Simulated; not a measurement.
CsCl-type EuN

Method: PBE+U (U_eff = 6 eV on Eu 4f), scalar-relativistic; collinear spin; PAW, 420 eV, 10×10×10 k-mesh, Gaussian smearing of 0.05 eV. The datasets are the program's generated set soft_2.

```
Eu N
1.0
     3.16002    0.00000    0.00000
     0.00000    3.16002    0.00000
     0.00000    0.00000    3.16002
Eu N
1 1
Direct
  0.00000 0.00000 0.00000
  0.50000 0.50000 0.50000
```

This is a trial structure; measured cells of the compound in the Crystallography Open Database are in space group Fm-3m (rock salt).

The geometry is fixed. Moments are started on Eu in several ways. q is the propagation vector of an order in a doubled cell, in units of this cell's reciprocal vectors; doubled cells take an equivalent mesh or are counted from a ferromagnetic run in the same cell, unless said otherwise. Energies count from the first row, the state in which the cell was relaxed.

The starts:
- ferromagnetic
- no spin polarisation
- antiparallel, q = (0, 0, 1/2)
- antiparallel, q = (0, 1/2, 1/2)
- antiparallel, q = (1/2, 1/2, 1/2)

Q: Which start ends lowest?

A: Lowest: ferromagnetic.

| start | largest typed moment (μB) | ΔE (meV/atom) | gap on the mesh (eV) | P (GPa) | final spin moments (μB) |
| --- | --- | --- | --- | --- | --- |
| ferromagnetic | 7.34* | 0.0 | metal | 0.0 | Eu 6.67; N -0.84 |
| no spin polarisation | 0.00 | 3598.3 | metal | -11.5 | none |
| antiparallel, q = (0, 0, 1/2) | 6.00* | 49.8 | metal | -2.4 | Eu 6.60, -6.60 |
| antiparallel, q = (0, 1/2, 1/2) | 6.00* | 61.0 | metal | -2.0 | Eu 6.58, -6.58 |
| antiparallel, q = (1/2, 1/2, 1/2) | 6.00* | 71.6 | metal | -2.0 | Eu 6.58, -6.58 |

A star marks runs that didn't start from the typed moments alone: they went on from the state of an earlier run.

The moments on the other atoms differ between rows, so the energies hold more than the order of the magnetic atoms.

The program marks the state without spin polarisation as possibly unstable.

Only orders that fit these small cells were tried, so the real crystal's order may be another.

Open d and f shells can converge to several self-consistent states; each row is the one that its run reached. These numbers lack spin–orbit coupling. Site moments are of spin, integrated over atomic spheres. For an f⁶ shell, the formal count of Eu here, Hund's rules give L = S = 3 and J = 0, a non-magnetic ion. Spin-polarised DFT, with or without U, favours a large spin moment instead, a known failure, so moments and magnetic energies here aren't predictions.

Cost: 7 of the runs behind this (inputs of 2 to 4 atoms) needed 3.1 to 18 s of wall time each (median 7.8 s), on 2 threads of Arm Neoverse V2. Launch command: `dft run input.yaml --threads 2 --pin off --max-ram 2662MiB --backend cpu --events-out ev --progress --plain --runs-dir out`. The hosts were shared with other jobs. The program was a development build.
